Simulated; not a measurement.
A trial form of CaZrN

Theory: DFT PBE, scalar-relativistic, plane waves, PAW. Cutoff 420 eV, Gaussian smearing, Γ-centred meshes. Cell and atoms relax first on a coarse mesh and then on a finer one. In between, the cell is made exact in the group found at 0.06 Å. In metals the finer mesh still leaves noise of several meV/atom or more. The steps can't lower the symmetry of their start. No spin polarisation in the relaxation; trial moments died out in a coarse test.

A trial structure of CaZrN was built thus: random cell by space group and Wyckoff sites (P6_3/mmc, No. 194). Its size is a rough estimate.

```
Ca Zr N
1.0
     4.13778    0.00000    0.00000
    -2.06889    3.58342    0.00000
     0.00000    0.00000    7.56504
Ca Zr N
2 2 2
Cartesian
  0.0000 0.0000 0.0000
  0.0000 0.0000 3.7825
  2.0689 1.1945 1.8913
  0.0000 2.3889 5.6738
  0.0000 0.0000 1.8913
  0.0000 0.0000 5.6738
```

Energies over the elements count from the elements' standard structures at the same level (N₂ as a molecule), with no fitted energy shifts.

Question: Describe the relaxed structure.

Answer: The symmetry stays P6_3/mmc (No. 194). The volume per atom grows by 15.1 %, from 18.7 to 21.5 Å³. The shortest distance goes from 1.89 Å (Ca–N) to 2.12 Å (Zr–N). The ratio c/a of the conventional cell changes by a factor of 1.65. The energy falls by about 1.5 eV/atom (the start's value is from the coarse mesh). Conventional cell: a = 3.672 Å, c = 11.060 Å. Ca is surrounded by 2 N at 2.76 Å, 6 Zr at 3.48 Å and 6 Ca at 3.67 Å; Zr has 3 N at 2.12 Å, 6 Ca at 3.48 Å and 6 Zr at 3.67 Å; N has 3 Zr at 2.12 Å and 2 Ca at 2.76 Å.

```
Ca Zr N
1.0
     3.67180    0.00000    0.00000
    -1.83590    3.17988    0.00000
     0.00000    0.00000   11.05992
Ca Zr N
2 2 2
Direct
  0.00000 0.00000 0.00000
  0.00000 0.00000 0.50000
  0.66667 0.33333 0.25000
  0.33333 0.66667 0.75000
  0.00000 0.00000 0.25000
  0.00000 0.00000 0.75000
```

Question: How does it come out in energy, and is it a metal?

Answer:

- Energy over the elements: −0.81 eV/atom
- Gap on the 12×12×4 mesh of the 6-atom cell: 0 eV (a metal)

The last run used Gaussian smearing of 0.10 eV. A later test with randomly moved atoms came back to the same energy, though modes that don't fit the test's cell weren't probed. Another cell of CaZrN relaxed alike, in P6_3mc, lies 32 meV/atom lower, so this cell isn't the stable form at this level.

Wall time of the runs with 6 atoms in the input, where recorded: PBE single point (2 runs), 1.8 to 8 s each; PBE cell relaxation (3 runs), 24 to 42 s each. They ran on one thread of Intel Xeon 6975P-C (Granite Rapids). Launch command: `dft run input.yaml --threads 1 --pin off --max-ram 2560MiB --backend cpu --events-out ev --progress --plain --runs-dir out`. Each time covers all that its run computed. The hosts were shared, so the times are rough. The program was a development build.
